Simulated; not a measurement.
A relaxed cell of CrSi6Mo2 is given with its symmetry left out. The cell was found from a structure generator's guess, not taken from experiment.

Computed with an electronic-structure code, DFT PBE, scalar-relativistic, plane waves, PAW. Cutoff 420 eV, Γ-centred mesh, Gaussian smearing, no spin polarisation.

```yaml
crystal:
  lattice:
    - [0.00000, 3.88824, 6.73571]
    - [2.24964, 0.00000, 6.73571]
    - [2.24964, 3.88824, 0.00000]
  atoms:
    - { symbol: Cr, position: [0.50000, 0.50000, 0.50000] }
    - { symbol: Si, position: [0.17213, 0.49990, 0.50010] }
    - { symbol: Si, position: [0.50010, 0.82787, 0.17213] }
    - { symbol: Si, position: [0.83485, 0.16515, 0.83485] }
    - { symbol: Si, position: [0.49990, 0.17213, 0.82787] }
    - { symbol: Si, position: [0.82787, 0.50010, 0.49990] }
    - { symbol: Si, position: [0.16515, 0.83485, 0.16515] }
    - { symbol: Mo, position: [0.83399, 0.83399, 0.16601] }
    - { symbol: Mo, position: [0.16601, 0.16601, 0.83399] }
```

Formation energies are uncorrected and refer to the elements' standard structures at the same level.

Task: Find its symmetry and describe it.

Result: Fmmm (No. 69). Conventional cell: a = 4.499 Å, b = 7.776 Å, c = 13.471 Å. Cr has 10 Si at 2.55–2.60 Å and 4 Mo at 3.17 Å; Si on a site of symmetry m has 5 Si at 2.55–2.68 Å, 1 Cr at 2.55 Å, 4 Mo at 2.59–2.62 Å and 4 Si at 3.15–3.23 Å; Si on a site of symmetry m2m is surrounded by 5 Si at 2.57–2.61 Å, 2 Mo at 2.58 Å, 3 Cr at 2.59–2.60 Å and 4 Si at 3.15 Å; Mo is surrounded by 10 Si at 2.58–2.62 Å, 2 Cr at 3.17 Å and 2 Mo at 3.19 Å.

Task: How far does it lie from the elements in energy?

Result: −0.43 eV/atom. Whether it is stable depends on the other phases of the system, which aren't compared here.

Task: Is it a metal?

Result: Yes, bands cross the Fermi level on the 10×10×10 mesh.

The last run used a 10×10×10 mesh for its 9-atom cell and Gaussian smearing of 0.10 eV. Trial moments died out on the coarse mesh, so the last step has no spin; another magnetic start might hold. A later test with randomly moved atoms came back to the same energy, though modes that don't fit the test's cell weren't probed.

Wall time of the runs with 9 atoms in the input, where recorded: PBE single point, 17 s; PBE cell relaxation (2 runs), 66 s to 1.7 min each. They ran on 4 threads of Intel Xeon at 2.7 GHz. Launch command: `dft run input.yaml --threads 4 --pin off --max-ram 8192MiB --backend cpu --events-out ev --progress --plain --runs-dir out`. Each time covers all that its run computed. The hosts were shared with other jobs. The program was a development build.
